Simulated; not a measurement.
Calculated with an electronic-structure code: LaZn₄, relaxation

The input file (plane waves):

```yaml
crystal:
  lattice:
    - [3.24323679, 4.99816834, 0.04072686]
    - [3.32795813, -5.05025609, -0.08861692]
    - [0.04624387, -0.07678753, -6.02183401]
  atoms:
    - { symbol: La, position: [0.725638, 0.278234, 0.730025] }
    - { symbol: La, position: [0.256735, 0.728162, 0.261929] }
    - { symbol: Zn, position: [0.155858, 0.847203, 0.739968] }
    - { symbol: Zn, position: [0.843768, 0.14995, 0.23881] }
    - { symbol: Zn, position: [0.398942, 0.614821, 0.753455] }
    - { symbol: Zn, position: [0.609734, 0.386069, 0.247718] }
    - { symbol: Zn, position: [0.219558, 0.209038, 0.003868] }
    - { symbol: Zn, position: [0.786668, 0.786533, 0.50003] }
    - { symbol: Zn, position: [0.780602, 0.799697, 0.983214] }
    - { symbol: Zn, position: [0.205575, 0.204346, 0.491891] }
kpoints:
  mp_grid: { grid: [4, 3, 3], shift: [0.5, 0.0, 0.0] }
magnetization:
  spin_polarized: false
scf:
  occupations: { method: fermi_dirac }
  lower_state_search: "off"
hamiltonian:
  pseudopotentials: { kind: paw }
  xc: r2scan
basis:
  ecutwfc: 500
  fft_grid_basis: typed
relax:
  max_steps: 40
  cell: { p_target: 0.0 }
output:
  forces: true
  stress: true
  eigenvalues: true
  populations: true
  elf: true
  write_potential: true
  volumetric_format: npy
  dos:
    e_range: [-12, 8]
    de: 0.05
    projected: { site_lists: { La: [La], Zn: [Zn] } }
  write_density: true
  bader: false
checkpoint:
  read: saved_state
```

The command:

```bash
dft run input.yaml --threads 2 --pin off --max-ram 3584MiB --backend cpu --events-out ev --progress --plain --runs-dir out
```

Origin of the cell: a known structure type with other elements, at an estimated volume, so it need not be a known compound.

The smearing width isn't typed, so it takes its default of 0.1 eV.

The saved state is a converged single point of the same cell.

Excerpt of the output:

```
La: projections on atomic orbitals take those of the free atom [Kr 4d10] 4f0 5s2 5p6 5d1 6s2, of charge +0.00 (hamiltonian.pseudopotentials.projection_atoms); the dataset's partial waves leav […]
Pseudopotentials: kind: paw
Pseudopotential: La, paw, valence charge 11, recommended cutoff 500 eV (meta_gga), La.paw
Pseudopotential: Zn, paw, valence charge 12, recommended cutoff 500 eV (meta_gga), Zn.paw
Functional definition: r2SCAN
  exchange = r2scan_x(k0 = k0, k1 = k1, a1 = a1)
  correlation = r2scan_c
Crystal: 10 atoms, lattice volume = 198.755 Å³
Basis set: ecut = 500 eV, 5023 PW (Γ), exchange–correlation on 180×180×180 points (64 copies of the dense FFT grid, shifted against one another)
Bands: 71, of which v1, the nominal top of the filled ones, is band 59 counted from 1 (58 counted from 0)
Symmetry: 1 space group operations
[… 9 lines left out …]
Initial density: read from a saved state, or passed on in memory by an earlier SCF of this step, an earlier step, the calling program or the single point that the run made first
Functional: x = r2scan, c = r2scan; τ floored in thin density (d = 2e-4 eV/Å³)
SCF iter   1: F=-39138.174884 eV  HF=-39138.171061 eV  Δρ=9.45e-4  dr2=9.47e-4  dr2_τ=3.41e-4
SCF iter   2: F=-39138.175226 eV  HF=-39138.174712 eV  Δρ=5.35e-4  dr2=3.76e-4  dr2_τ=1.95e-5
SCF iter   3: F=-39138.175268 eV  HF=-39138.175414 eV  Δρ=2.45e-4  dr2=9.90e-5  dr2_τ=1.04e-6
SCF iter   4: F=-39138.175342 eV  HF=-39138.175327 eV  Δρ=9.31e-5  dr2=1.05e-5  dr2_τ=6.06e-7
SCF iter   5: F=-39138.175345 eV  HF=-39138.175343 eV  Δρ=2.02e-5  dr2=9.92e-7  dr2_τ=5.27e-8
SCF iter   6: F=-39138.175345 eV  HF=-39138.175345 eV  Δρ=1.29e-5  dr2=2.39e-7  dr2_τ=2.40e-9
SCF iter   7: F=-39138.175345 eV  HF=-39138.175345 eV  Δρ=7.90e-6  dr2=9.21e-8  dr2_τ=1.12e-9
relax step   1: F+E_penalty+E_count = -39138.175345 eV  Δ(F+E_penalty+E_count) = +0.000e0 eV  max|allowed force component| = 7.644e-1 eV/Å  Δτ_max = 0.0000 Å  P = -1.255 GPa  Ω = 198.755 Å³ […]
relax step   2: F+E_penalty+E_count = -39138.426109 eV  Δ(F+E_penalty+E_count) = -2.508e-1 eV  max|allowed force component| = 3.364e-1 eV/Å  Δτ_max = 0.1559 Å  P = +0.435 GPa  Ω = 192.832 Å³ […]
relax step   3: F+E_penalty+E_count = -39138.502045 eV  Δ(F+E_penalty+E_count) = -7.594e-2 eV  max|allowed force component| = 5.805e-2 eV/Å  Δτ_max = 0.0948 Å  P = -0.109 GPa  Ω = 193.859 Å³ […]
relax step   4: F+E_penalty+E_count = -39138.508190 eV  Δ(F+E_penalty+E_count) = -6.145e-3 eV  max|allowed force component| = 1.868e-2 eV/Å  Δτ_max = 0.0493 Å  P = +0.065 GPa  Ω = 193.365 Å³ […]
relax step   5: F+E_penalty+E_count = -39138.507622 eV  Δ(F+E_penalty+E_count) = +5.680e-4 eV  max|allowed force component| = 3.276e-2 eV/Å  Δτ_max = 0.0398 Å  P = +0.105 GPa  Ω = 193.278 Å³ […]
relax step   6: F+E_penalty+E_count = -39138.509262 eV  Δ(F+E_penalty+E_count) = -1.073e-3 eV  max|allowed force component| = 5.711e-3 eV/Å  Δτ_max = 0.0180 Å  P = -0.039 GPa  Ω = 193.633 Å³ […]
relax step   7: F+E_penalty+E_count = -39138.509320 eV  Δ(F+E_penalty+E_count) = -5.749e-5 eV  max|allowed force component| = 9.631e-4 eV/Å  Δτ_max = 0.0020 Å  P = +0.003 GPa  Ω = 193.523 Å³ […]
relax step   8: F+E_penalty+E_count = -39138.509215 eV  Δ(F+E_penalty+E_count) = +1.046e-4 eV  max|allowed force component| = 9.474e-4 eV/Å  Δτ_max = 0.0000 Å  P = -0.001 GPa  Ω = 193.523 Å³  stress off target by 1.75e-2 GPa […]
SCF 8 converged in 8 iterations: F = -39138.509215 eV  dr2 = 4.17e-11
basis re-selected at this cell: Δ(F+E_penalty+E_count) = +1.046e-4 eV, ΔP = -0.004 GPa vs the last step (what re-selecting the basis moved, of the pressure what is left beyond the Pulay corre […]
SCF converged after 8 iterations
Free energy (F): -39138.509215 eV
Harris-Foulkes:  -39138.509215 eV  (|F-HF|=8.00e-11)
Internal energy: -39138.346424 eV  (E = F + TS)
E sigma→0 (E₀):  -39138.427820 eV
Entropy (-TS):   -0.162791 eV (-16.279 meV/atom)
Fermi energy:    10.693832 eV
--- Per-component energies (eV) ---
  E_band       = 265.510628
  E_kinetic    = 1428.341299
  E_local      = -14501.292822  (includes V_loc(G=0)·N_el)
  E_nonlocal   = 5080.569434
  E_hartree    = 6154.148110
  E_xc         = -1264.313045
  E_vxc        = -764.153733  (∫ρ·V_xc dr)
  E_paw        = -25628.253734  (= ΣΔE_a)
  E_vpaw       = -3329.102094  (= ΣTr[D̂ρ^β])
  E_aug_tail   = -0.000442  (compensation charges beyond the density's cutoff)
  E_vtau       = 42.852387  (kinetic-family band-sum trace: ∫τ·v_τ [+ j·A + Jᵃ·Aᵃ] dr)
  E_ewald      = -10406.221299
  E_core_change = -1.323925  (= ΣΔE_core)
  E_smearing   = -0.162791  (= −TS)
  Σ components = -39138.509215   (vs F -39138.509215, Δ=0.00e0)
--- Forces (eV/Å), atoms counted from 1 ---
  atom   1  La     0.000882     0.000158     0.000259
  atom   2  La    -0.000946    -0.000205    -0.000265
  atom   3  Zn    -0.000770    -0.000289    -0.000314
  atom   4  Zn     0.000778     0.000285     0.000106
  atom   5  Zn    -0.000267    -0.000051    -0.000056
  atom   6  Zn     0.000173    -0.000039     0.000156
  atom   7  Zn     0.000098    -0.000181     0.000302
  atom   8  Zn     0.000014     0.000060     0.000126
  atom   9  Zn    -0.000014     0.000217    -0.000219
  atom  10  Zn     0.000060     0.000050    -0.000105
  max |Σ_I F_I| component: 9.74e-6 eV/Å
--- Stress (GPa, compression-positive) ---
       -0.017306      -0.001257       0.002120
       -0.001257       0.001606      -0.003543
        0.002120      -0.003543       0.012343
  P = ⅓ Tr σ = -0.0011 GPa (-0.011 kbar)
--- Relaxed structure (7 steps of the walk, 6 accepted, 1 SCFs on fresh bases) ---
  F+E_penalty+E_count = -39138.509215 eV   max|allowed force component| = 9.474e-4 eV/Å   (the final SCF, on the basis selected at the relaxed cell)
  cell:  # Å, volume = 193.5234 Å³
    - [3.150538, 4.996410, 0.001511]
    - [3.071425, -4.943744, -0.002871]
    - [-0.001175, 0.002328, -6.258526]
  atoms:
    - { symbol: La, position: [0.736662, 0.261508, 0.745096] }
    - { symbol: La, position: [0.259956, 0.739304, 0.245085] }
    - { symbol: Zn, position: [0.142277, 0.862936, 0.745082] }
    - { symbol: Zn, position: [0.854338, 0.137874, 0.245091] }
    - { symbol: Zn, position: [0.382507, 0.610511, 0.745093] }
    - { symbol: Zn, position: [0.614113, 0.390301, 0.245095] }
    - { symbol: Zn, position: [0.225392, 0.227230, 0.000344] }
    - { symbol: Zn, position: [0.771213, 0.773560, 0.500338] }
    - { symbol: Zn, position: [0.771224, 0.773577, 0.989840] }
    - { symbol: Zn, position: [0.225396, 0.227254, 0.489844] }
--- Löwdin populations: 10 sites ---
  site symbol       q [e]
     0     La     12.0989
     1     La     12.0989
     2     Zn     11.2324
     3     Zn     11.2324
     4     Zn     11.2320
     5     Zn     11.2320
     6     Zn     11.2542
     7     Zn     11.2542
     8     Zn     11.2542
     9     Zn     11.2542
  spilling = 0.032682 (of n_electrons = 118.000000)
```

The starting structure.

Space group P1 (No. 1); the run's cell has a = 5.958 Å, b = 6.049 Å, c = 6.023 Å, α = 88.31°, β = 90.76°, γ = 113.64°. Shortest distances: Zn–Zn 2.36 Å, La–Zn 3.09 Å.

After:

Space group P2_1/m (No. 11); the run's cell has a = 5.907 Å, b = 5.820 Å, c = 6.259 Å, α = 90.00°, β = 90.00°, γ = 115.91°. Shortest distances: Zn–Zn 2.45 Å, La–Zn 3.25 Å.

| Item | Value |
| --- | --- |
| Free energy lowered by | 33.4 meV/atom |
| Volume change | -2.63 % |
| Final pressure | 0.00 GPa |
| Relaxation steps listed | 8 |
| Formation energy (elements under the same functional, gases as molecules, uncorrected) | -0.372 eV/atom |

Caveats: no spin-orbit coupling, though heavy elements are present; the k mesh is coarse if the cell is a metal.

It ran for 7 min on 2 threads of Arm Neoverse V2, with other jobs on the host, peak memory 0.94 GiB, from a saved density.
